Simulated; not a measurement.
## Band table of CsH (zincblende type)

```xyz
2
Lattice="0.0000 2.6416 2.6416 2.6416 0.0000 2.6416 2.6416 2.6416 0.0000" Properties=species:S:1:pos:R:3 pbc="T T T"
Cs    0.0000    0.0000    0.0000
H     1.3208    1.3208    1.3208
```

The cell comes from a relaxation on PAW files under the same functional, begun from a prototype that needn't be the stable phase.

Level of theory: DFT with PBE, scalar-relativistic, in the program; a Γ-centred 13×13×13 k mesh, Fermi–Dirac smearing of 0.1 eV, no spin polarisation. LAPW: all electrons, basis error target 1 meV/atom.

This run: volume at 0.43 of the series' base cell.

Spin–orbit coupling is left out, which matters for the heavy atoms. The structure type is held throughout; the real material can change phase at far lower pressure.

Path points, in fractions of the reciprocal vectors: Γ (0.000, 0.000, 0.000), X (-0.500, -0.500, 0.000), U (-0.375, -0.375, 0.250), K (-0.375, 0.000, 0.375), L (0.000, 0.000, 0.500), W (-0.500, -0.250, 0.250). The distance column jumps between branches of the path. Levels in eV from the valence-band top; bands 10 to 16, counted from the lowest band of the run. The gap is 0.83 eV, the pressure 21.9 GPa.

```
# k(1/Å) point b10 b11 b12 b13 b14 b15 b16
0.000 Γ -22.08 -7.11 -7.11 -7.11 -2.05 4.24 4.82
0.149 - -22.05 -7.32 -7.16 -7.16 -1.85 3.60 4.96
0.297 - -21.97 -7.85 -7.31 -7.31 -1.42 3.00 5.35
0.446 - -21.83 -8.50 -7.51 -7.51 -1.09 2.71 5.25
0.595 - -21.67 -9.15 -7.74 -7.74 -1.04 2.45 4.79
0.743 - -21.50 -9.73 -7.96 -7.96 -1.17 1.91 5.14
0.892 - -21.34 -10.18 -8.13 -8.13 -1.35 1.35 5.82
1.041 - -21.24 -10.47 -8.24 -8.24 -1.48 0.97 6.40
1.189 X -21.20 -10.57 -8.28 -8.28 -1.53 0.83 6.62
1.242 - -21.20 -10.56 -8.30 -8.28 -1.50 0.86 6.58
1.294 - -21.20 -10.54 -8.37 -8.26 -1.43 0.93 6.47
1.347 - -21.20 -10.51 -8.47 -8.24 -1.32 1.05 6.31
1.400 - -21.20 -10.46 -8.60 -8.22 -1.19 1.22 6.11
1.452 - -21.20 -10.40 -8.75 -8.18 -1.05 1.44 5.89
1.505 - -21.20 -10.33 -8.90 -8.14 -0.91 1.70 5.68
1.557 - -21.21 -10.25 -9.05 -8.09 -0.78 1.98 5.48
1.610 U -21.22 -10.17 -9.19 -8.04 -0.66 2.27 5.31
2.338 K -21.22 -10.17 -9.19 -8.04 -0.66 2.27 5.31
2.496 - -21.26 -9.99 -9.36 -7.86 -0.42 2.96 5.02
2.653 - -21.35 -9.96 -9.07 -7.66 -0.39 3.32 4.77
2.811 - -21.48 -9.79 -8.60 -7.47 -0.53 3.63 4.39
2.969 - -21.65 -9.39 -8.11 -7.32 -0.76 3.50 4.60
3.126 - -21.81 -8.77 -7.68 -7.21 -1.04 3.17 5.14
3.284 - -21.95 -8.05 -7.36 -7.15 -1.40 3.15 5.12
3.442 - -22.05 -7.39 -7.17 -7.12 -1.83 3.59 4.90
3.599 Γ -22.08 -7.11 -7.11 -7.11 -2.05 4.24 4.82
3.728 - -22.06 -7.31 -7.13 -7.13 -1.90 3.73 4.89
3.857 - -22.00 -7.83 -7.17 -7.17 -1.58 3.32 5.05
3.986 - -21.90 -8.50 -7.24 -7.24 -1.33 3.34 5.19
4.114 - -21.77 -9.18 -7.32 -7.32 -1.26 3.78 5.16
4.243 - -21.65 -9.78 -7.40 -7.40 -1.34 4.51 4.98
4.372 - -21.53 -10.26 -7.46 -7.46 -1.45 4.78 4.78
4.501 - -21.45 -10.57 -7.50 -7.50 -1.53 4.63 4.63
4.629 L -21.42 -10.67 -7.52 -7.52 -1.56 4.59 4.59
4.735 - -21.42 -10.65 -7.62 -7.54 -1.46 4.29 4.67
4.840 - -21.39 -10.58 -7.91 -7.60 -1.18 3.79 4.92
4.945 - -21.36 -10.46 -8.28 -7.70 -0.84 3.38 5.18
5.050 - -21.31 -10.32 -8.67 -7.84 -0.53 3.11 4.94
5.155 - -21.27 -10.17 -9.00 -8.02 -0.29 2.93 4.62
5.260 - -21.23 -10.04 -9.21 -8.21 -0.13 2.80 4.47
5.365 - -21.20 -9.99 -9.27 -8.37 -0.03 2.69 4.48
5.470 W -21.20 -9.98 -9.26 -8.45 0.00 2.64 4.52
5.545 - -21.20 -10.03 -9.21 -8.44 -0.07 2.53 4.61
5.619 - -21.20 -10.13 -9.06 -8.42 -0.27 2.24 4.86
5.693 - -21.20 -10.25 -8.89 -8.40 -0.54 1.89 5.21
5.768 - -21.20 -10.36 -8.70 -8.37 -0.84 1.55 5.61
5.842 - -21.20 -10.45 -8.53 -8.33 -1.11 1.25 6.00
5.916 - -21.20 -10.51 -8.40 -8.31 -1.33 1.02 6.33
5.991 - -21.20 -10.55 -8.31 -8.29 -1.48 0.88 6.54
6.065 X -21.20 -10.57 -8.28 -8.28 -1.53 0.83 6.62
```

Time and hardware: the run behind this (2 atoms in its input) took 15 s of wall time on one thread of Arm Neoverse V2, with a peak memory of 0.28 GiB. Launch command: `dft run input.yaml --threads 1 --pin off --max-ram 2048MiB --backend cpu --events-out ev --progress --plain --runs-dir out`. The host was shared with other jobs. The program was a development build.
